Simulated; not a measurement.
# GeI2: stable or not

The structure comes from a generated guess, relaxed at this level; another structure or a mixture of phases may lie lower.

These are results of an electronic-structure code, DFT PBE, scalar-relativistic, plane waves, PAW, not measurements. Plane waves to 420 eV, a 6×6×1 mesh through Γ for the 3-atom cell and 0.02 eV Gaussian smearing; no spin polarisation.

This is a two-dimensional sheet: the third axis spans vacuum and isn't periodic.

```cif
data_structure
_symmetry_space_group_name_H-M 'P 1'
_symmetry_Int_Tables_number 1
_cell_length_a 4.2999
_cell_length_b 4.2999
_cell_length_c 30.5900
_cell_angle_alpha 90.000
_cell_angle_beta 90.000
_cell_angle_gamma 120.000
_cell_volume 489.81
loop_
_atom_site_label
_atom_site_type_symbol
_atom_site_fract_x
_atom_site_fract_y
_atom_site_fract_z
_atom_site_occupancy
Ge1 Ge 0.00000 0.00000 0.29421 1
I1 I 0.66667 0.33333 0.35123 1
I2 I 0.33333 0.66667 0.23720 1
```

The zero of energy is the elements' standard structures at the same level; no fitted shifts are applied.

Q: These tests were run: energy against the elements; phonons on a 3×3×1 q mesh. What do they show?

A:

| test | result |
| --- | --- |
| energy against the elements | −0.345 eV/atom |
| phonons on a 3×3×1 q mesh | no imaginary mode on the mesh |

It fails none of these tests. Other phases of the system weren't compared here, so this isn't yet thermodynamic stability.

These runs have no spin–orbit coupling, which can matter for I. The reference form of I is held partly by dispersion forces, which this level lacks. The run for the phonons used a 6×6×1 k mesh.

Wall-clock times, where recorded: PBE single point (3 atoms), 8 s; PBE cell relaxation (3 atoms), 20 s; PBE phonon run, 11 min. They ran on one thread of Arm Neoverse V2. Launch command: `dft run input.yaml --threads 1 --pin off --max-ram 3072MiB --backend cpu --events-out ev --progress --plain --runs-dir out`. This isn't a like-for-like benchmark. The hosts were shared, so the times are rough. The program was a development build.
